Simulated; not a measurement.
# Straining Si3N4 (P6_3/m): density functionals against G0W0, part 2 of 5

Aim: how the gap of Si3N4 (P6_3/m) follows strain, by a semilocal functional, a hybrid and G0W0.

A semilocal functional, HSE06 and G0W0, plane waves, PAW. Known limits of the many-body steps: not at the basis limit; coarse k mesh.

So far. Step 3 (Unstrained: PBE): The gap is indirect, with the least direct gap 0.20 eV higher. The pressure of 5 GPa says that this functional would expand the cell; it is kept. Step 4 (Unstrained: G0W0): The gap on the mesh goes from 4.40 eV to 6.11 eV, a correction of +1.71 eV. Between the two edge states, bare exchange in place of the xc potential would open the gap by 9.34 eV, and correlation takes back 7.63 eV. The start differs from the 4.33 eV found before because this mesh misses an edge.

### 5. Unstrained: HSE06

The screened hybrid is the usual rung above semilocal functionals: a quarter of exact exchange, cut off beyond a few ångström.

This step: DFT, HSE06, plane waves, PAW; PAW set soft_1.

The input, input.yaml:

```yaml
crystal:
  lattice:
    - [7.6044, 0.0, 0.0]
    - [-3.8022, 6.5856035805, 0.0]
    - [0.0, 0.0, 2.9063]
  atoms:
    - { symbol: Si, position: [0.7676016691, 0.1737607939, 0.25] }
    - { symbol: Si, position: [0.5938408753, 0.7676016691, 0.75] }
    - { symbol: Si, position: [0.8262392061, 0.5938408753, 0.25] }
    - { symbol: Si, position: [0.2323983309, 0.8262392061, 0.75] }
    - { symbol: Si, position: [0.4061591247, 0.2323983309, 0.25] }
    - { symbol: Si, position: [0.1737607939, 0.4061591247, 0.75] }
    - { symbol: "N", position: [0.0296022515, 0.3296955768, 0.25] }
    - { symbol: "N", position: [0.6999066747, 0.0296022515, 0.75] }
    - { symbol: "N", position: [0.6703044232, 0.6999066747, 0.25] }
    - { symbol: "N", position: [0.9703977485, 0.6703044232, 0.75] }
    - { symbol: "N", position: [0.3000933253, 0.9703977485, 0.25] }
    - { symbol: "N", position: [0.3296955768, 0.3000933253, 0.75] }
    - { symbol: "N", position: [0.6666666667, 0.3333333333, 0.25] }
    - { symbol: "N", position: [0.3333333333, 0.6666666667, 0.75] }
kpoints:
  mp_grid: { grid: [3, 3, 4] }
  band_path:
    path:
      - [0.0, 0.0, 0.0]
      - [0.5, 0.0, 0.0]
      - [0.33333333, 0.33333333, 0.0]
      - [0.0, 0.0, 0.5]
      - [0.5, 0.0, 0.5]
      - [0.33333333, 0.33333333, 0.5]
      - [0.0, 0.0, 0.15]
    npoints: 1
hamiltonian:
  xc: hse06
  pseudopotentials: { kind: paw, paw: { folder: soft_1 } }
scf:
  occupations: { method: fixed }
  n_extra_bands: 8
output:
  eigenvalues: true
```

Run with:

```console
$ dft run input.yaml --threads 3 --pin off --max-ram 92160MiB --backend cuda --events-out ev --progress --plain --runs-dir out --devices 1 --max-vram 13GiB
```

Numbers of over 12 decimals in the logs are rounded to 6 here.

What it wrote:

```text
[...]
GPUs: using 1 of 1 available (devices: 1).
[...]
davidson cushion auto → on  (no smearing: the cushion is to keep the highest requested band from converging to the state above it; pin scf.eigensolver.cushion to override)
[...]
GPU FFT provider: cuFFT
GPU libraries: cuBLAS 13.8.2, cuFFT 12.4.0, cuSOLVER 12.3.4
Crystal: 14 atoms, lattice volume = 145.546 Å³
Basis set: ecut = 420 eV, 2823 PW (Γ)
Bands: 40, of which v1, the nominal top of the filled ones, is band 32 counted from 1 (31 counted from 0)
Symmetry: 12 space group operations
[...]
k-points: 9 of 36
[...]
GPU buffer pool allocated for 58320 grid points (all kernels)
[...]
SCF iter   1: F=—  HF=-6913.245775 eV  |F-HF|=—  |Δ(HF+E_count)|=         —  Δρ=1.57e-1  dr2=3.75e1  ethr=1.00e-1  ⟨swp⟩=4.7  Hψ=1387  notcnv=0
[...]
hybrid outer 2: dexx = +2.947e-7 eV, tail = 1.02e-7 eV, Δε = 1.50e-3 eV (about 9.90e-5 eV left of the loop's levels)
[...]
hybrid SCF converged: 2 outer / 11 inner (+6 warm-up), last move |dexx| = 2.95e-7 eV, tail = 1.02e-7 eV
Stability not checked: this state was not tested for a lower state beside it, because the functional holds exact exchange (a hybrid, or Hartree-Fock), whose exchange loop this test does not read (fock_operator; see scf.lower_state_search)
Free energy (F): -6905.081709 eV
Frozen-core exchange: fock
[...]
Internal energy: -6905.081709 eV  (E = F + TS)
E sigma→0 (E₀):  -6905.081709 eV
Fermi energy:    7.293433 eV
[...]
--- Band table (eV; the first three rows and the last of 9) ---
  k-point 0: bands = [... 28 lower, 6.0281, 6.8612, 6.9507, 7.1425, 13.1458, 13.5353, 13.7718, 13.7718, ... 4 higher]
  k-point 1: bands = [... 28 lower, 5.6796, 5.9802, 5.9802, 7.2934, 14.5831, 14.5831, 15.3448, 15.6660, ... 4 higher]
  k-point 2: bands = [... 28 lower, 5.6289, 5.6289, 5.9282, 5.9282, 13.4976, 13.4976, 13.4976, 13.4976, ... 4 higher]
  k-point 8: bands = [... 28 lower, 5.8809, 5.8809, 6.1707, 6.1707, 13.8726, 13.8726, 14.6655, 14.6655, ... 4 higher]
```

Elapsed: 25 s, on 1 × NVIDIA H100 80GB HBM3 (shared by 6 runs) with 3 threads of AMD EPYC 7R13 (Zen 3), shared host; peak memory 1.4 GiB; 41 s of CPU time.

This step gave:

```yaml
gap: 5.774 eV
valence_top_at: k = (0.000, 0.000, 0.150)
conduction_bottom_at: Γ
least_direct_gap: 6.003 eV
exact_exchange_fraction: 0.25
```

The gap stands +1.44 eV against PBE.

### 6. Hydrostatic +2.0 %: relaxing the ions

This step: DFT, PBE, plane waves, PAW; PAW set soft_1.

The cell differs from the one that the last finished run ended in (a 7.604 → 7.756 Å, b 7.604 → 7.756 Å, c 2.906 → 2.964 Å).

Edit input.yaml of step 5 so:

```diff
@@ -2,5 +2,5 @@
   lattice:
-    - [7.6044, 0.0, 0.0]
-    - [-3.8022, 6.5856035805, 0.0]
-    - [0.0, 0.0, 2.9063]
+    - [7.756488, 0.0, 0.0]
+    - [-3.878244, 6.7173156521, 0.0]
+    - [0.0, 0.0, 2.964426]
   atoms:
@@ -21,20 +21,14 @@
 kpoints:
-  mp_grid: { grid: [3, 3, 4] }
-  band_path:
-    path:
-      - [0.0, 0.0, 0.0]
-      - [0.5, 0.0, 0.0]
-      - [0.33333333, 0.33333333, 0.0]
-      - [0.0, 0.0, 0.5]
-      - [0.5, 0.0, 0.5]
-      - [0.33333333, 0.33333333, 0.5]
-      - [0.0, 0.0, 0.15]
-    npoints: 1
+  mp_grid: { grid: [6, 6, 6] }
 hamiltonian:
-  xc: hse06
+  xc: pbe
   pseudopotentials: { kind: paw, paw: { folder: soft_1 } }
 scf:
-  occupations: { method: fixed }
-  n_extra_bands: 8
+  occupations: { method: fermi_dirac, width: 0.02 }
+relax:
+  f_tol: 0.01
 output:
-  eigenvalues: true
+  write_density: true
+  write_potential: true
+  elf: true
+  volumetric_format: npy
```

What it wrote:

```text
GPUs: using 1 of 1 available (devices: 1).
[...]
GPU FFT provider: cuFFT
GPU libraries: cuBLAS 13.8.2, cuFFT 12.4.0, cuSOLVER 12.3.4
Crystal: 14 atoms, lattice volume = 154.455 Å³
Basis set: ecut = 420 eV, 2991 PW (Γ), exchange–correlation on 108×108×40 points (8 copies of the dense FFT grid, shifted against one another)
Bands: 46, of which v1, the nominal top of the filled ones, is band 32 counted from 1 (31 counted from 0)
[...]
- { symbol: Si, position: [0.176851, 0.405907, 0.750000] }
    - { symbol: N, position: [0.032817, 0.330418, 0.25] }
    - { symbol: N, position: [0.702399, 0.032817, 0.750000] }
    - { symbol: N, position: [0.669582, 0.702399, 0.25] }
    - { symbol: N, position: [0.967183, 0.669582, 0.750000] }
    - { symbol: N, position: [0.297601, 0.967183, 0.25] }
    - { symbol: N, position: [0.330418, 0.297601, 0.750000] }
    - { symbol: N, position: [0.666667, 0.333333, 0.25] }
    - { symbol: N, position: [0.333333, 0.666667, 0.750000] }
[key lines of the parts left out:]
SCF converged after 3 iterations
Free energy (F): -6901.679407 eV
Fermi energy:    9.645185 eV
```

Wall time 8.1 s (1 × NVIDIA H100 80GB HBM3 (shared by 6 runs) with 3 threads); peak memory 1 GiB; 8.9 s of CPU time.

The steps of the relaxation:

```
step  energy less that of the first step (eV)  largest force component (eV/Å)
   1                                   0.0000                          0.0843
   2                                  -0.0099                          0.0453
   3                                  -0.0108                          0.0255
   4                                  -0.0109                          0.0033
   5                                  -0.0109                          0.0032
```

Forces are held to the 12 operations that the run works with; a distortion that breaks them can't arise in this run.

The atoms that moved most (Å):

```
atom      dx      dy     dz  length
 Si1   0.014   0.021  0.000   0.025
 Si3  -0.025   0.002  0.000   0.025
 Si2  -0.011   0.022  0.000   0.025
 Si4  -0.014  -0.021  0.000   0.025
 Si6   0.025  -0.002  0.000   0.025
 Si5   0.011  -0.022  0.000   0.025
 N10  -0.022  -0.005  0.000   0.023
 N11  -0.007  -0.022  0.000   0.023
```

Final coordinates:

```cif
data_structure
_symmetry_space_group_name_H-M 'P 1'
_symmetry_Int_Tables_number 1
_cell_length_a 7.7565
_cell_length_b 7.7565
_cell_length_c 2.9644
_cell_angle_alpha 90.000
_cell_angle_beta 90.000
_cell_angle_gamma 120.000
_cell_volume 154.45
loop_
_atom_site_label
_atom_site_type_symbol
_atom_site_fract_x
_atom_site_fract_y
_atom_site_fract_z
_atom_site_occupancy
Si1 Si 0.77094 0.17685 0.25000 1
Si2 Si 0.59409 0.77094 0.75000 1
Si3 Si 0.82315 0.59409 0.25000 1
Si4 Si 0.22906 0.82315 0.75000 1
Si5 Si 0.40591 0.22906 0.25000 1
Si6 Si 0.17685 0.40591 0.75000 1
N7 N 0.03282 0.33042 0.25000 1
N8 N 0.70240 0.03282 0.75000 1
N9 N 0.66958 0.70240 0.25000 1
N10 N 0.96718 0.66958 0.75000 1
N11 N 0.29760 0.96718 0.25000 1
N12 N 0.33042 0.29760 0.75000 1
N13 N 0.66667 0.33333 0.25000 1
N14 N 0.33333 0.66667 0.75000 1
```

### 7. Hydrostatic +2.0 %: PBE

The input, input.yaml:

```yaml
crystal:
  lattice:
    - [7.756488, 0.0, 0.0]
    - [-3.878244, 6.7173156521, 0.0]
    - [0.0, 0.0, 2.964426]
  atoms:
    - { symbol: Si, position: [0.7709434722, 0.1768505666, 0.25] }
    - { symbol: Si, position: [0.5940929056, 0.7709434722, 0.75] }
    - { symbol: Si, position: [0.8231494334, 0.5940929056, 0.25] }
    - { symbol: Si, position: [0.2290565278, 0.8231494334, 0.75] }
    - { symbol: Si, position: [0.4059070944, 0.2290565278, 0.25] }
    - { symbol: Si, position: [0.1768505666, 0.4059070944, 0.75] }
    - { symbol: "N", position: [0.032816564, 0.3304177397, 0.25] }
    - { symbol: "N", position: [0.7023988243, 0.032816564, 0.75] }
    - { symbol: "N", position: [0.6695822603, 0.7023988243, 0.25] }
    - { symbol: "N", position: [0.967183436, 0.6695822603, 0.75] }
    - { symbol: "N", position: [0.2976011757, 0.967183436, 0.25] }
    - { symbol: "N", position: [0.3304177397, 0.2976011757, 0.75] }
    - { symbol: "N", position: [0.6666666667, 0.3333333333, 0.25] }
    - { symbol: "N", position: [0.3333333333, 0.6666666667, 0.75] }
kpoints:
  mp_grid: { grid: [6, 6, 8] }
  band_path:
    path:
      - [0.0, 0.0, 0.0]
      - [0.5, 0.0, 0.0]
      - [0.33333333, 0.33333333, 0.0]
      - [0.0, 0.0, 0.5]
      - [0.5, 0.0, 0.5]
      - [0.33333333, 0.33333333, 0.5]
      - [0.0, 0.0, 0.15]
    npoints: 1
hamiltonian:
  xc: pbe
  pseudopotentials: { kind: paw, paw: { folder: soft_1 } }
scf:
  occupations: { method: fermi_dirac, width: 0.02 }
  n_extra_bands: 8
output:
  eigenvalues: true
  forces: true
  stress: true
  write_density: true
  write_potential: true
  elf: true
  volumetric_format: npy
```

What it wrote:

```text
[...]
GPUs: using 1 of 1 available (devices: 1).
[...]
GPU FFT provider: cuFFT
GPU libraries: cuBLAS 13.8.2, cuFFT 12.4.0, cuSOLVER 12.3.4
Crystal: 14 atoms, lattice volume = 154.455 Å³
Basis set: ecut = 420 eV, 2991 PW (Γ), exchange–correlation on 108×108×40 points (8 copies of the dense FFT grid, shifted against one another)
[...]
k-point 0: bands = [... 28 lower, 6.3774, 7.1570, 7.1872, 7.3957, 11.6847, 11.8094, 12.1379, 12.1379, ... 4 higher]
  k-point 1: bands = [... 28 lower, 6.4051, 6.5552, 6.7388, 7.5736, 12.4687, 12.7818, 12.9566, 12.9566, ... 4 higher]
  k-point 2: bands = [... 28 lower, 6.0979, 6.3414, 6.3414, 7.5395, 12.9702, 12.9702, 13.6871, 14.0428, ... 4 higher]
  k-point 39: bands = [... 28 lower, 6.2675, 6.2675, 6.5695, 6.5695, 12.3042, 12.3042, 13.2599, 13.2599, ... 4 higher]
[key lines of the parts left out:]
SCF converged after 9 iterations
Free energy (F): -6901.681709 eV
Fermi energy:    9.635619 eV
P = ⅓ Tr σ = -8.1029 GPa (-81.029 kbar)
```

The job ended after 4.7 s (1 × NVIDIA H100 80GB HBM3 (shared by 6 runs) with 3 threads; peak memory 1 GiB).

Numbers from this step:

| Property | Result |
| --- | --- |
| pressure | -8.103 GPa |
| gap | 4.094 eV |
| valence top at | k = (0.000, 0.000, 0.150) |
| conduction bottom at | Γ |
| least direct gap | 4.289 eV |

The gap is indirect, with the least direct gap 0.19 eV higher. The pressure of -8 GPa says that this functional would shrink the cell; it is kept.

### 8. Hydrostatic +2.0 %: G0W0

This step: G0W0 on PBE, plane waves, PAW; PAW set soft_1.

input.yaml, the sections that differ from step 7:

```yaml
kpoints:
  mp_grid: { grid: [3, 3, 4] }
scf:
  occupations: { method: fixed }
gw:
  n_empty_bands: 547
  ecut_chi: 140
  qp_bands: [v4, c4]
  qp_kpoints: band_edges
  screening: { model: contour_deformation }
# crystal, hamiltonian: as in step 7
# output: removed
```

What it wrote:

```text
GPUs: using 1 of 1 available (devices: 1).
[...]
GPU FFT provider: cuFFT
GPU libraries: cuBLAS 13.8.2, cuFFT 12.4.0, cuSOLVER 12.3.4
Crystal: 14 atoms, lattice volume = 154.455 Å³
Basis set: ecut = 420 eV, 2991 PW (Γ)
Bands: 46, of which v1, the nominal top of the filled ones, is band 32 counted from 1 (31 counted from 0)
Symmetry: 12 space group operations
[...]
k-points: 9 of 36
[...]
0    36     12.1393    -8.0888    -4.4841   -13.4400  0.8214    13.0120    13.0064  root
[...]
8    33     12.3063    -8.0419    -4.4664   -13.3182  0.8231    13.1209    13.1162  root
     8    34     12.3063    -8.0419    -4.4664   -13.3182  0.8231    13.1209    13.1162  root
     8    35     13.2616    -6.9928    -4.5178   -12.2447  0.8236    13.9999    13.9958  root
     8    36     13.2616    -6.9928    -4.5178   -12.2447  0.8236    13.9999    13.9958  root
[key lines of the parts left out:]
SCF converged after 9 iterations
Free energy (F): -6901.629752 eV
Fermi energy:    7.543809 eV
```

The job ended after 24 s (1 × NVIDIA H100 80GB HBM3 (shared by 6 runs) with 3 threads; peak memory 1.8 GiB; 35 s of CPU time).

Numbers from this step:

```
bands summed                                 : 579
RPA ε∞ on this mesh (eigenvalues)            : 4.084, 4.084, 4.371
plane waves in the screening matrix          : 575
G0W0 gap on the mesh                         : 5.777 eV
k of the valence top                         : 0, 0, 0.25
k of the conduction bottom                   : 0, 0, 0
starting gap on the mesh                     : 4.142 eV
least direct G0W0 gap on the computed points : 5.952 eV
```

The gap on the mesh goes from 4.14 eV to 5.78 eV, a correction of +1.63 eV. Between the two edge states, bare exchange in place of the xc potential would open the gap by 9.27 eV, and correlation takes back 7.64 eV. The start differs from the 4.09 eV found before because this mesh misses an edge.

### 9. Hydrostatic +2.0 %: HSE06

This step: DFT, HSE06, plane waves, PAW; PAW set soft_1.

Edit input.yaml of step 8 so:

```diff
@@ -22,4 +22,14 @@
   mp_grid: { grid: [3, 3, 4] }
+  band_path:
+    path:
+      - [0.0, 0.0, 0.0]
+      - [0.5, 0.0, 0.0]
+      - [0.33333333, 0.33333333, 0.0]
+      - [0.0, 0.0, 0.5]
+      - [0.5, 0.0, 0.5]
+      - [0.33333333, 0.33333333, 0.5]
+      - [0.0, 0.0, 0.15]
+    npoints: 1
 hamiltonian:
-  xc: pbe
+  xc: hse06
   pseudopotentials: { kind: paw, paw: { folder: soft_1 } }
@@ -27,7 +37,8 @@
   occupations: { method: fixed }
-gw:
-  n_empty_bands: 547
-  ecut_chi: 140
-  qp_bands: [v4, c4]
-  qp_kpoints: band_edges
-  screening: { model: contour_deformation }
+  n_extra_bands: 8
+output:
+  eigenvalues: true
+  write_density: true
+  write_potential: true
+  elf: true
+  volumetric_format: npy
```

What it wrote:

```text
[...]
GPUs: using 1 of 1 available (devices: 1).
[...]
GPU FFT provider: cuFFT
GPU libraries: cuBLAS 13.8.2, cuFFT 12.4.0, cuSOLVER 12.3.4
Crystal: 14 atoms, lattice volume = 154.455 Å³
Basis set: ecut = 420 eV, 2991 PW (Γ)
Bands: 40, of which v1, the nominal top of the filled ones, is band 32 counted from 1 (31 counted from 0)
Symmetry: 12 space group operations
[...]
k-points: 9 of 36
[...]
Fermi energy:    6.621900 eV
[...]
--- Band table (eV; the first three rows and the last of 9) ---
  k-point 0: bands = [... 28 lower, 5.4220, 6.2076, 6.2428, 6.4549, 12.2041, 12.3590, 12.6991, 12.6991, ... 4 higher]
  k-point 1: bands = [... 28 lower, 5.0925, 5.3651, 5.3651, 6.6219, 13.5471, 13.5471, 14.3282, 14.6621, ... 4 higher]
  k-point 2: bands = [... 28 lower, 5.0345, 5.0345, 5.3796, 5.3796, 12.5986, 12.5986, 12.5986, 12.5986, ... 4 higher]
  k-point 8: bands = [... 28 lower, 5.2666, 5.2666, 5.5856, 5.5856, 12.8456, 12.8456, 13.7948, 13.7948, ... 4 higher]
[key lines of the parts left out:]
Free energy (F): -6904.650079 eV
```

The job ended after 25 s (1 × NVIDIA H100 80GB HBM3 (shared by 6 runs) with 3 threads; peak memory 1.4 GiB).

Numbers from this step:

| Item | Value |
| --- | --- |
| gap | 5.525 eV |
| valence top at | k = (0.000, 0.000, 0.150) |
| conduction bottom at | Γ |
| least direct gap | 5.749 eV |

The gap stands +1.43 eV against PBE.

### 10. Hydrostatic -2.0 %: relaxing the ions

This step: DFT, PBE, plane waves, PAW; PAW set soft_1.

The cell differs from the one that the last finished run ended in (a 7.756 → 7.452 Å, b 7.756 → 7.452 Å, c 2.964 → 2.848 Å).

The input, input.yaml:

```yaml
crystal:
  lattice:
    - [7.452312, 0.0, 0.0]
    - [-3.726156, 6.4538915089, 0.0]
    - [0.0, 0.0, 2.848174]
  atoms:
    - { symbol: Si, position: [0.7676016691, 0.1737607939, 0.25] }
    - { symbol: Si, position: [0.5938408753, 0.7676016691, 0.75] }
    - { symbol: Si, position: [0.8262392061, 0.5938408753, 0.25] }
    - { symbol: Si, position: [0.2323983309, 0.8262392061, 0.75] }
    - { symbol: Si, position: [0.4061591247, 0.2323983309, 0.25] }
    - { symbol: Si, position: [0.1737607939, 0.4061591247, 0.75] }
    - { symbol: "N", position: [0.0296022515, 0.3296955768, 0.25] }
    - { symbol: "N", position: [0.6999066747, 0.0296022515, 0.75] }
    - { symbol: "N", position: [0.6703044232, 0.6999066747, 0.25] }
    - { symbol: "N", position: [0.9703977485, 0.6703044232, 0.75] }
    - { symbol: "N", position: [0.3000933253, 0.9703977485, 0.25] }
    - { symbol: "N", position: [0.3296955768, 0.3000933253, 0.75] }
    - { symbol: "N", position: [0.6666666667, 0.3333333333, 0.25] }
    - { symbol: "N", position: [0.3333333333, 0.6666666667, 0.75] }
kpoints:
  mp_grid: { grid: [6, 6, 8] }
hamiltonian:
  xc: pbe
  pseudopotentials: { kind: paw, paw: { folder: soft_1 } }
scf:
  occupations: { method: fermi_dirac, width: 0.02 }
relax:
  f_tol: 0.01
output:
  write_density: true
  write_potential: true
  elf: true
  volumetric_format: npy
```

What it wrote:

```text
GPUs: using 1 of 1 available (devices: 1).
[...]
GPU FFT provider: cuFFT
GPU libraries: cuBLAS 13.8.2, cuFFT 12.4.0, cuSOLVER 12.3.4
Crystal: 14 atoms, lattice volume = 136.987 Å³
Basis set: ecut = 420 eV, 2685 PW (Γ), exchange–correlation on 100×100×40 points (8 copies of the dense FFT grid, shifted against one another)
Bands: 46, of which v1, the nominal top of the filled ones, is band 32 counted from 1 (31 counted from 0)
[...]
- { symbol: Si, position: [0.169839, 0.406494, 0.75] }
    - { symbol: N, position: [0.025628, 0.328646, 0.25] }
    - { symbol: N, position: [0.696982, 0.025628, 0.75] }
    - { symbol: N, position: [0.671354, 0.696982, 0.25] }
    - { symbol: N, position: [0.974372, 0.671354, 0.75] }
    - { symbol: N, position: [0.303018, 0.974372, 0.25] }
    - { symbol: N, position: [0.328646, 0.303018, 0.75] }
    - { symbol: N, position: [0.666667, 0.333333, 0.25] }
    - { symbol: N, position: [0.333333, 0.666667, 0.75] }
[key lines of the parts left out:]
SCF converged after 4 iterations
Free energy (F): -6901.044655 eV
Fermi energy:    11.323043 eV
```

The job ended after 13 s (1 × NVIDIA H100 80GB HBM3 (shared by 6 runs) with 3 threads; peak memory 1 GiB).

The steps of the relaxation:

```
step  energy less that of the first step (eV)  largest force component (eV/Å)
   1                                   0.0000                          0.0973
   2                                  -0.0100                          0.0919
   3                                  -0.0157                          0.0219
   4                                  -0.0157                          0.0293
   5                                  -0.0158                          0.0043
```

Forces are held to the 12 operations that the run works with; a distortion that breaks them can't arise in this run.

The atoms that moved most (Å):

```
atom      dx      dy     dz  length
 Si4   0.017   0.025  0.000   0.031
 Si3   0.030  -0.002  0.000   0.031
 Si5  -0.013   0.027  0.000   0.031
 Si6  -0.030   0.002  0.000   0.031
 Si2   0.013  -0.027  0.000   0.031
 Si1  -0.017  -0.025  0.000   0.031
 N11   0.007   0.026  0.000   0.027
  N7  -0.026  -0.007  0.000   0.027
```

[end of part 2 of 5]

[Paths, hosts, dates, memory and timing lines, banners, echoed tables and standing remarks are left out of the program output.]

[Logs are printed without paths, hosts, clocks, repeated set-up lines and the standing remarks that a program may print on its own settings, such as how far it seeks lower states.]

[Runs of the session that timed out or met a known fault of the program may be left out.]

[Cells called generated may have been cut or substituted from an entry of the Crystallography Open Database or the Materials Project.]

[Hosts, paths, dates, database ids (printed as entryN), source tags and the programs' standing remarks are cut or masked in the printed files.]
